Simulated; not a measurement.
**Rb$_{2}$HfI$_{6}$ in the program, relaxation**

The command:

```bash
dft run input.yaml --threads 2 --pin off --max-ram 2560MiB --backend cpu --events-out ev --progress --plain --runs-dir out
```

input.yaml:

```yaml
crystal:
  lattice:
    - [0.0, 5.713037, 5.713037]
    - [5.713037, 0.0, 5.713037]
    - [5.713037, 5.713037, 0.0]
  atoms:
    - { symbol: I, position: [0.7563, 0.2437, 0.2437] }
    - { symbol: I, position: [0.2437, 0.7563, 0.2437] }
    - { symbol: I, position: [0.2437, 0.7563, 0.7563] }
    - { symbol: I, position: [0.7563, 0.2437, 0.7563] }
    - { symbol: I, position: [0.2437, 0.2437, 0.7563] }
    - { symbol: I, position: [0.7563, 0.7563, 0.2437] }
    - { symbol: Hf, position: [0.0, 0.0, 0.0] }
    - { symbol: Rb, position: [0.25, 0.25, 0.25] }
    - { symbol: Rb, position: [0.75, 0.75, 0.75] }
  symmetry: { tolerance: 0.0003 }
kpoints:
  mp_grid: { grid: [4, 4, 4], shift: [0, 0, 0] }
magnetization:
  spin_polarized: false
scf:
  occupations: { method: fermi_dirac }
  lower_state_search: "off"
hamiltonian:
  pseudopotentials: { kind: paw }
  xc: r2scan
basis:
  ecutwfc: 500
  fft_grid_basis: typed
relax:
  max_steps: 40
  cell: { p_target: 0.0 }
output:
  forces: true
  stress: true
  eigenvalues: true
  bader: true
  populations: true
  elf: true
  write_potential: true
  volumetric_format: npy
  dos:
    e_range: [-12, 8]
    de: 0.05
    projected: { site_lists: { Hf: [Hf], I: [I], Rb: [Rb] } }
checkpoint:
  read: saved_state
```

Origin of the cell: a known structure type with other elements, at an estimated volume, so it need not be a known compound.

The smearing width isn't typed, so it takes its default of 0.1 eV.

The saved state is a converged single point of the same cell.

Steps («new basis» is an SCF on plane waves selected anew at the same cell):

```tsv
step	ΔF (meV/atom)	max force component (eV/Å)	P (GPa)	volume (Å³)	SCF iterations	step was
1	0.0	0.583	1.89	372.93	6	accepted
2	-11.2	0.281	-0.08	383.40	7	accepted
3	-15.2	0.001	-0.10	399.95	7	accepted
4	-15.3	0.001	-0.02	396.82	8	accepted
5	-15.7	0.001	-0.01	396.82	8	new basis
```

The starting structure.

Space group Fm-3m (No. 225); the run's cell has a = 8.079 Å, b = 8.079 Å, c = 8.079 Å, α = 60.00°, β = 60.00°, γ = 60.00°. Shortest distances: Hf–I 2.78 Å.

After:

Space group Fm-3m (No. 225); the run's cell has a = 8.248 Å, b = 8.248 Å, c = 8.248 Å, α = 60.00°, β = 60.00°, γ = 60.00°. Shortest distances: Hf–I 2.85 Å.

```xyz
9
Lattice="0.0000 5.8325 5.8325 5.8325 0.0000 5.8325 5.8325 5.8325 0.0000" Properties=species:S:1:pos:R:3 pbc="T T T"
I     2.8486    5.8325    5.8325
I     5.8325    2.8486    5.8325
I     8.8164    5.8325    5.8325
I     5.8325    8.8164    5.8325
I     5.8325    5.8325    2.8486
I     5.8325    5.8325    8.8164
Hf    0.0000    0.0000    0.0000
Rb    2.9163    2.9163    2.9163
Rb    8.7488    8.7488    8.7488
```

* Free energy lowered by: 15.7 meV/atom
* Volume change: 6.41 %
* Final pressure: -0.01 GPa
* Relaxation steps listed: 5

Caveats: no spin-orbit coupling, though heavy elements are present; the relaxation held the start's symmetry, so the end may be a saddle point.

The run took 4.5 min on 2 threads of AMD EPYC 7R43 64-Core Processor (Zen 3) (shared host), peak memory 2 GiB, from a saved density.
